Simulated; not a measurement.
Ca started in the widest void in rocksalt CaO, 65 atoms, charge +2

All numbers come from an electronic-structure code (PAW, plane waves, no spin–orbit coupling) at the single k point (¼, ¼, ¼) without its symmetry partners. The atoms were relaxed with PBEsol in a fixed cell; other functionals are single points on those atoms unless said otherwise. The valence top and gap of the host come from its small cell on a dense mesh, with the band extrema sought between the mesh points, lined up by the mean potential, PBEsol gap 3.54 eV, HSE06 gap 5.31 eV. The charge correction uses an assumed dielectric constant of 11.9.

Relaxed structure:

```
O Ca
1.0
     9.53520    0.00000    0.00000
     0.00000    9.53520    0.00000
     0.00000    0.00000    9.53520
O Ca
32 33
Direct
  0.25099 0.00086 0.00033
  0.24805 0.99618 0.50223
  0.24802 0.50275 0.99568
  0.24812 0.50262 0.50219
  0.75023 0.00055 0.00003
  0.74995 0.00083 0.49928
  0.74990 0.49981 0.00035
  0.75460 0.50271 0.50222
  0.00070 0.25112 0.00031
  0.99606 0.24818 0.50221
  0.00042 0.75037 0.00004
  0.00072 0.75007 0.49929
  0.50259 0.24818 0.99568
  0.50248 0.24824 0.50206
  0.49967 0.75007 0.00034
  0.50260 0.75472 0.50221
  0.00071 0.00083 0.25061
  0.00036 0.00055 0.74985
  0.99606 0.50272 0.24767
  0.00075 0.49981 0.74956
  0.50260 0.99618 0.24764
  0.49962 0.00087 0.74954
  0.50249 0.50262 0.24772
  0.50265 0.50274 0.75423
  0.24814 0.24826 0.24776
  0.24807 0.24820 0.75422
  0.24805 0.75471 0.24768
  0.25098 0.75009 0.74956
  0.75459 0.24817 0.24768
  0.74995 0.25112 0.74958
  0.74994 0.75006 0.25060
  0.75021 0.75035 0.74984
  0.00011 0.00022 0.99974
  0.99502 0.99511 0.50090
  0.99491 0.50138 0.99458
  0.99940 0.50128 0.50077
  0.50128 0.99511 0.99462
  0.50117 0.99954 0.50079
  0.50113 0.50126 0.99903
  0.52771 0.52784 0.52735
  0.24949 0.24961 0.99904
  0.22295 0.22307 0.52734
  0.24943 0.75583 0.99459
  0.24949 0.75137 0.50079
  0.75566 0.24955 0.99464
  0.75123 0.24961 0.50082
  0.75056 0.75067 0.99973
  0.75569 0.75579 0.50088
  0.24948 0.99953 0.24913
  0.24938 0.99511 0.75529
  0.22294 0.52784 0.22253
  0.24949 0.50129 0.75088
  0.75568 0.99512 0.24903
  0.75050 0.00022 0.75016
  0.75124 0.50130 0.24911
  0.75570 0.50138 0.75531
  0.99941 0.24962 0.24912
  0.99499 0.24952 0.75528
  0.99499 0.75581 0.24905
  0.00012 0.75063 0.75017
  0.52769 0.22309 0.22263
  0.50116 0.24962 0.75087
  0.50116 0.75138 0.24913
  0.50127 0.75583 0.75533
  0.37529 0.37553 0.37496
```

Chemical potentials μ are those of reference phases of the elements at zero temperature by the same functional (the usual solids, diamond for C, grey Sn, and the molecules H2, N2, O2, F2, Cl2, Br2 and S8).

```
functional  E(defect) − E(host) − Σ nμ + q·E_VBM (eV)  monopole (eV)  alignment (eV)  formation energy at E_F = VBM (eV)  moment (μB)              wall time, shared host
    PBEsol                                      -1.28           0.72            0.46                               -0.10  0 (no spin)  3.4 s on NVIDIA GB200 (relaxation)
     HSE06                                      -2.54           0.72            0.49                               -1.33  0 (no spin)                12 s on NVIDIA GB200
```

(1) How does the monopole term follow by hand for this cubic cell?

HSE06 one-electron levels near the gap (the ten most localised at most), from the host's valence top, not corrected for the charge's images:

| level (eV) | spin | filling | atoms sharing it | element of the atom with most weight |
| --- | --- | --- | --- | --- |
| -0.16 | both | 2.00 | 22.8 | spread |
| -0.16 | both | 2.00 | 22.8 | spread |

All elements are taken at their own reference at once; growth conditions shift these energies, within the limits that competing phases set.

One k point and a cell of this size can leave errors of several tenths of an eV in such numbers.

Results:

(1) q²·α·e²/(4πε₀)/(2εL) with the Madelung constant α = 2.837 and e²/4πε₀ = 14.40 eV·Å: 4 × 2.837 × 14.40 / (2 × 11.9 × 9.535) = 0.72 eV.
